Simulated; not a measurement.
Theory: DFT PBE, scalar-relativistic, plane waves, PAW. All cells share a 420 eV cutoff and Γ-centred k meshes spaced at most about 0.3 Å⁻¹ (2π included). No spin polarisation in the final relaxations.

Temperature and zero-point effects are left out.

Two relaxed structures of Al5GaSb6:

A.

```xyz
12
Lattice="4.4008 0.0000 0.0000 -2.2004 3.8112 0.0000 0.0000 0.0000 21.5572" Properties=species:S:1:pos:R:3 pbc="T T T"
Al    0.0000    0.0000    0.0003
Al    2.2004    1.2704    3.5953
Al    0.0000    2.5408    7.1933
Al    2.2004    1.2704   14.3677
Al    0.0000    2.5408   17.9627
Ga    0.0000    0.0000   10.7760
Sb    2.2004    1.2704    0.8990
Sb    0.0000    2.5408    4.4946
Sb    0.0000    0.0000    8.0861
Sb    2.2004    1.2704   11.6729
Sb    0.0000    2.5408   15.2659
Sb    0.0000    0.0000   18.8613
```

B.

```xyz
12
Lattice="4.3876 0.0000 0.0000 -2.1938 3.7998 0.0000 0.0000 0.0000 21.6754" Properties=species:S:1:pos:R:3 pbc="T T T"
Al    2.1938    1.2666    3.6149
Al    2.1938    1.2666   10.8409
Al    2.1938    1.2666   18.0601
Al    0.0000    2.5332    0.0010
Al    0.0000    2.5332    7.2286
Ga    0.0000    2.5332   14.4582
Sb    2.1938    1.2666    6.3187
Sb    2.1938    1.2666   13.5470
Sb    2.1938    1.2666   20.7659
Sb    0.0000    2.5332    2.7049
Sb    0.0000    2.5332    9.9325
Sb    0.0000    2.5332   17.1566
```

Problem. Which is lower in energy, and by how much?

Solution. A is lower, by 8 meV/atom. A has Al and Ga ordered on zinc blende sites, space group P3m1 (No. 156), 30.1 Å³/atom and a gap of 0.59 eV on its mesh; B has Al and Ga ordered on wurtzite sites, space group P3m1 (No. 156), 30.1 Å³/atom and a gap of 0.48 eV. In A, Al on its first site has 4 Sb at 2.70 Å; around Ga lie 4 Sb at 2.69 Å; Sb on its first site has 4 Al at 2.70 Å; 9 more sites not described. In B, Al on its first site has 4 Sb at 2.69–2.70 Å; around Ga lie 4 Sb at 2.69–2.70 Å; Sb on its first site has 4 Al at 2.69–2.70 Å; 9 more sites not described. Both come from invented guesses.

Spin–orbit coupling, which can matter for Sb, is left out. Kohn–Sham gaps at this level usually fall short of measured ones. The missing spin–orbit coupling can work the other way here. Cells relaxed within their symmetry can be saddle points.

Time and hardware: of two of the runs behind this (PBE cell relaxation; inputs of 12 atoms), the shorter took 5.8 min of wall time and the longer 6.3 min, on one thread of Intel Xeon Platinum 8488C (Sapphire Rapids). Launch command: `dft run input.yaml --threads 1 --pin off --max-ram 2560MiB --backend cpu --events-out ev --progress --plain --runs-dir out`. The hosts were shared, so the times are rough. The program was a development build.
